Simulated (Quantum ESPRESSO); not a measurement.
# BP (F-43m): modes at Γ and the response to a field

Aim: the zone-centre modes of BP (F-43m).

Program: Quantum ESPRESSO 7.5. Level of theory: DFT LDA, scalar-relativistic, plane waves, JTH PAW pseudopotentials. Results are calculated unless marked as measured.

## Step 1: Starting point

It takes space group F-43m (No. 216, cubic). The conventional cell has a = 4.538 Å, b = 4.538 Å, c = 4.538 Å, α = 90.00°, β = 90.00°, γ = 90.00°. B has 4 P at 1.97 Å nearest. Nearest to P lie 4 B at 1.97 Å. Farther neighbours are not listed.

## Step 2: A probe with smearing

Before anything dear is run, a loose run with smearing shows whether this is a metal and how far the cell is from rest.

The input, probe.in:

```
 &control
    calculation='scf',
    prefix='x',
    outdir='./tmp',
    pseudo_dir='./pseudo',
    tprnfor=.true.,
    tstress=.true.,
    verbosity='high',
 /
 &system
    ibrav=2,
    celldm(1)=8.57557715,
    nat=2,
    ntyp=2,
    ecutwfc=50.0,
    ecutrho=400.0,
    occupations='smearing',
    smearing='gaussian',
    degauss=0.01,
 /
 &electrons
    conv_thr=1.0d-07,
    mixing_beta=0.7,
    electron_maxstep=100,
 /
ATOMIC_SPECIES
 B      10.8100  B.upf
 P      30.9738  P.upf
ATOMIC_POSITIONS crystal
 B      0.000000000   0.000000000   0.000000000
 P      0.250000000   0.250000000   0.250000000
K_POINTS automatic
 6 6 6 0 0 0
```

The run is started by

```console
> OMP_NUM_THREADS=1 mpirun -n 4 pw.x -nk 4 -in probe.in > probe.out
```

Output:

```text
[banners, grids, parts of the stress and lines that vanish by symmetry left out]
Program PWSCF v.7.5
     file B.upf: wavefunction(s)  2S 0S 2P 0P renormalized
     file P.upf: wavefunction(s)  0S 0P renormalized
[...]
kinetic-energy cutoff     =      50.0000  Ry
     charge density cutoff     =     400.0000  Ry
     scf convergence threshold =      1.0E-07
[...]
Exchange-correlation= SLA PW NOGX NOGC
                           (   1   4   0   0   0   0   0)
[...]
24 Sym. Ops. (no inversion) found
[...]
(     0          1          0      )
                  (     0          0          1      )
[...]
(  0.0000000  1.0000000  0.0000000 )
                  (  0.0000000  0.0000000  1.0000000 )
[...]
(     1          0         -1      )
                  (     0          0         -1      )
[...]
(  0.0000000  1.0000000  0.0000000 )
[...]
(    -1          0          1      )
                  (    -1          0          0      )
[...]
(  0.0000000  0.0000000  1.0000000 )
                  (  0.0000000 -1.0000000  0.0000000 )
[...]
number of k points=    16  Gaussian smearing, width (Ry)=  0.0100
[...]
End of self-consistent calculation
[...]
the Fermi energy is     9.6572 ev
!    total energy              =     -64.30138641 Ry
[...]
convergence has been achieved in   6 iterations
[...]
atom    1 type  1   force =     0.00000000    0.00000000    0.00000000
     atom    2 type  2   force =     0.00000000    0.00000000   -0.00000000
[...]
Total force =     0.000000     Total SCF correction =     0.000000
[...]
total   stress  (Ry/bohr**3)                   (kbar)     P=      -52.36
[...]
XML data file, charge density, pseudopotentials, collected wavefunctions

   JOB DONE.
```

Wall time 2.2 s (4 MPI ranks of Intel Xeon 6975P-C (Granite Rapids), shared host); 7.4 s of CPU time.

Read from the output:

- volume per atom: 11.68 Å³
- pressure: -5.236 GPa
- gap on the k-mesh: 1.299 eV

A gap of 1.3 eV opens on this mesh, so the crystal is taken as an insulator; the start stands at -5.2 GPa.

## Step 3: Relaxing the cell and atoms

The relaxation runs at a cutoff a fifth above that of the response, since stress converges more slowly with the basis than frequencies do. Forces and stress are brought to rest with tight thresholds.

The input, relax.in:

```
 &control
    calculation='vc-relax',
    prefix='x',
    outdir='./tmp',
    pseudo_dir='./pseudo',
    tprnfor=.true.,
    tstress=.true.,
    forc_conv_thr=2.0d-05,
    etot_conv_thr=1.0d-07,
    nstep=40,
 /
 &system
    ibrav=2,
    celldm(1)=8.57557715,
    nat=2,
    ntyp=2,
    ecutwfc=60,
    ecutrho=480.0,
    occupations='fixed',
    nbnd=6,
 /
 &electrons
    conv_thr=1.0d-11,
    mixing_beta=0.7,
    electron_maxstep=100,
 /
 &ions
 /
 &cell
    press_conv_thr=0.2,
 /
ATOMIC_SPECIES
 B      10.8100  B.upf
 P      30.9738  P.upf
ATOMIC_POSITIONS crystal
 B      0.000000000   0.000000000   0.000000000
 P      0.250000000   0.250000000   0.250000000
K_POINTS automatic
 10 10 10 0 0 0
```

The run is started by

```console
> OMP_NUM_THREADS=1 mpirun -n 4 pw.x -nk 4 -in relax.in > relax.out
```

Output:

```text
[banners, grids, parts of the stress and lines that vanish by symmetry left out]
[banner, memory and clock lines left out]
Program PWSCF v.7.5

[...]
kinetic-energy cutoff     =      60.0000  Ry
     charge density cutoff     =     480.0000  Ry
     scf convergence threshold =      1.0E-11
[...]
energy convergence thresh.=      1.0E-07
     force convergence thresh. =      2.0E-05
     press convergence thresh. =      2.0E-01
     Exchange-correlation= SLA PW NOGX NOGC
                           (   1   4   0   0   0   0   0)
[...]
24 Sym. Ops. (no inversion) found
[...]
number of k points=    47
[...]
End of self-consistent calculation
[...]
highest occupied, lowest unoccupied level (ev):     9.0334   10.2213
!    total energy              =     -64.30276354 Ry
[...]
convergence has been achieved in   9 iterations
[...]
atom    1 type  1   force =    -0.00000000    0.00000000   -0.00000000
     atom    2 type  2   force =     0.00000000   -0.00000000    0.00000000
     Total force =     0.000000     Total SCF correction =     0.000000
[...]
total   stress  (Ry/bohr**3)                   (kbar)     P=      -53.30
[...]
number of bfgs steps    =   0
[...]
CELL_PARAMETERS (alat=  8.57557715)
[...]
ATOMIC_POSITIONS (crystal)
B                0.0000000000       -0.0000000000        0.0000000000
P                0.2500000000        0.2500000000        0.2500000000
[...]
New effective cutoffs (rho, wfc):  487.10   61.10
[...]
End of self-consistent calculation
[...]
highest occupied, lowest unoccupied level (ev):     9.4065   10.5629
!    total energy              =     -64.30366948 Ry
[...]
convergence has been achieved in   7 iterations
[...]
atom    1 type  1   force =    -0.00000000   -0.00000000    0.00000000
     atom    2 type  2   force =    -0.00000000   -0.00000000    0.00000000
     Total force =     0.000000     Total SCF correction =     0.000000
[...]
total   stress  (Ry/bohr**3)                   (kbar)     P=       -8.50
[...]
number of bfgs steps    =   1
[...]
CELL_PARAMETERS (alat=  8.57557715)
[...]
ATOMIC_POSITIONS (crystal)
B                0.0000000000        0.0000000000       -0.0000000000
P                0.2500000000        0.2500000000        0.2500000000
[...]
New effective cutoffs (rho, wfc):  488.75   61.31
[...]
End of self-consistent calculation
[...]
highest occupied, lowest unoccupied level (ev):     9.4769   10.6273
!    total energy              =     -64.30369105 Ry
[...]
convergence has been achieved in   8 iterations
[...]
atom    1 type  1   force =     0.00000000    0.00000000    0.00000000
     atom    2 type  2   force =     0.00000000    0.00000000   -0.00000000
     Total force =     0.000000     Total SCF correction =     0.000000
[...]
total   stress  (Ry/bohr**3)                   (kbar)     P=        0.39
[...]
number of bfgs steps    =   2
[...]
CELL_PARAMETERS (alat=  8.57557715)
[...]
ATOMIC_POSITIONS (crystal)
B                0.0000000000        0.0000000000       -0.0000000000
P                0.2500000000        0.2500000000        0.2500000000
[...]
New effective cutoffs (rho, wfc):  488.68   61.30
[...]
End of self-consistent calculation
[...]
highest occupied, lowest unoccupied level (ev):     9.4738   10.6245
!    total energy              =     -64.30369109 Ry
[...]
convergence has been achieved in   6 iterations
[...]
atom    1 type  1   force =     0.00000000   -0.00000000    0.00000000
     atom    2 type  2   force =     0.00000000    0.00000000    0.00000000
     Total force =     0.000000     Total SCF correction =     0.000000
[...]
total   stress  (Ry/bohr**3)                   (kbar)     P=       -0.00
[...]
bfgs converged in   4 scf cycles and   3 bfgs steps
[...]
End of BFGS Geometry Optimization
     Final enthalpy           =     -64.3036910908 Ry
     File ./tmp/x.bfgs deleted, as requested
[...]
CELL_PARAMETERS (alat=  8.57557715)
[...]
ATOMIC_POSITIONS (crystal)
B                0.0000000000        0.0000000000       -0.0000000000
P                0.2500000000        0.2500000000        0.2500000000
[...]
Final scf calculation at the relaxed structure.
[...]
kinetic-energy cutoff     =      60.0000  Ry
     charge density cutoff     =     480.0000  Ry
     scf convergence threshold =      1.0E-13
[...]
press convergence thresh. =      2.0E-01
     Exchange-correlation= SLA PW NOGX NOGC
                           (   1   4   0   0   0   0   0)
[...]
24 Sym. Ops. (no inversion) found
[...]
number of k points=    47
[...]
c_bands:  1 eigenvalues not converged
[...]
c_bands:  1 eigenvalues not converged
[...]
End of self-consistent calculation
[...]
highest occupied, lowest unoccupied level (ev):     9.4738   10.6245
!    total energy              =     -64.30368378 Ry
[...]
convergence has been achieved in  10 iterations
[...]
atom    1 type  1   force =     0.00000000    0.00000000    0.00000000
     atom    2 type  2   force =    -0.00000000    0.00000000    0.00000000
     Total force =     0.000000     Total SCF correction =     0.000000
[...]
total   stress  (Ry/bohr**3)                   (kbar)     P=       -0.02
[...]
XML data file, charge density, pseudopotentials, collected wavefunctions
```

Elapsed: 5.9 s, on 4 MPI ranks.

The steps of the relaxation:

| step | energy less that of the first step (eV) | largest force (eV/Å) | pressure (GPa) | volume (Å³) |
| --- | --- | --- | --- | --- |
| 1 | 0.0000 | 0.0000 | -5.33 | 23.36 |
| 2 | -0.0123 | 0.0000 | -0.85 | 22.73 |
| 3 | -0.0126 | 0.0000 | 0.04 | 22.62 |
| 4 | -0.0126 | 0.0000 | 0.00 | 22.62 |
| 5 | -0.0125 | 0.0000 | 0.00 | 22.62 |

| conventional cell, symmetrised | before | after | change |
| --- | --- | --- | --- |
| a (Å) | 4.538 | 4.490 | -1.1 % |
| b (Å) | 4.538 | 4.490 | -1.1 % |
| c (Å) | 4.538 | 4.490 | -1.1 % |
| volume (Å³/atom) | 11.68 | 11.31 | -3.2 % |

The relaxed structure:

```cif
data_structure
_symmetry_space_group_name_H-M 'P 1'
_symmetry_Int_Tables_number 1
_cell_length_a 3.1746
_cell_length_b 3.1746
_cell_length_c 3.1746
_cell_angle_alpha 60.000
_cell_angle_beta 60.000
_cell_angle_gamma 60.000
_cell_volume 22.62
loop_
_atom_site_label
_atom_site_type_symbol
_atom_site_fract_x
_atom_site_fract_y
_atom_site_fract_z
_atom_site_occupancy
B1 B 0.00000 0.00000 0.00000 1
P2 P 0.25000 0.25000 0.25000 1
```

The last row of the table of steps is pw.x's closing run on a basis chosen anew for the final cell, so its energy can jump.

Numbers from this step:

| Property | Result |
| --- | --- |
| volume per atom | 11.31 Å³ |
| pressure | -0.002 GPa |
| gap on the k-mesh | 1.151 eV |

The volume changes by -3.2 % from the cell with which this run began.

## Step 4: Ground state

The response is built on this ground state, so it is converged far tighter than an energy would need. With a gap, occupations are fixed, which also allows the response to an electric field.

The input, scf.in:

```
 &control
    calculation='scf',
    prefix='x',
    outdir='./tmp',
    pseudo_dir='./pseudo',
    tprnfor=.true.,
    tstress=.true.,
 /
 &system
    ibrav=2,
    celldm(1)=8.48412445,
    nat=2,
    ntyp=2,
    ecutwfc=50.0,
    ecutrho=400.0,
    occupations='fixed',
    nbnd=6,
 /
 &electrons
    conv_thr=1.0d-12,
    mixing_beta=0.7,
    electron_maxstep=100,
 /
ATOMIC_SPECIES
 B      10.8100  B.upf
 P      30.9738  P.upf
ATOMIC_POSITIONS crystal
 B      0.000000000   0.000000000   0.000000000
 P      0.250000000   0.250000000   0.250000000
K_POINTS automatic
 12 12 12 0 0 0
```

The run is started by

```console
> OMP_NUM_THREADS=1 mpirun -n 4 pw.x -nk 4 -in scf.in > scf.out
```

Output:

```text
[banners, grids, parts of the stress and lines that vanish by symmetry left out]
[banner, memory and clock lines left out]
Program PWSCF v.7.5

[...]
kinetic-energy cutoff     =      50.0000  Ry
     charge density cutoff     =     400.0000  Ry
     scf convergence threshold =      1.0E-12
[...]
Exchange-correlation= SLA PW NOGX NOGC
                           (   1   4   0   0   0   0   0)
[...]
24 Sym. Ops. (no inversion) found
[...]
number of k points=    72
[...]
End of self-consistent calculation
[...]
highest occupied, lowest unoccupied level (ev):     9.4739   10.6189
!    total energy              =     -64.30359964 Ry
[...]
convergence has been achieved in  10 iterations
[...]
atom    1 type  1   force =     0.00000000    0.00000000    0.00000000
     atom    2 type  2   force =     0.00000000    0.00000000    0.00000000
     Total force =     0.000000     Total SCF correction =     0.000000
[...]
total   stress  (Ry/bohr**3)                   (kbar)     P=       -0.33
[...]
XML data file, charge density, pseudopotentials, collected wavefunctions
```

Run time: 3.2 s. Hardware: 4 MPI ranks; 12 s of CPU time.

Read from the output:

```
pressure          : -0.033 GPa
gap on the k-mesh : 1.145 eV
```

The cell stands at -0.033 GPa, close enough for phonons.

[end of part 1 of 4]

[Host names and launcher messages were left out of these logs when they were recorded.]

[Logs are printed without paths, hosts, clocks, repeated set-up lines and the standing remarks that a program may print on its own settings, such as how far it seeks lower states.]

[Hosts, paths, dates, database ids (printed as entryN), source tags and the programs' standing remarks are cut or masked in the printed files.]
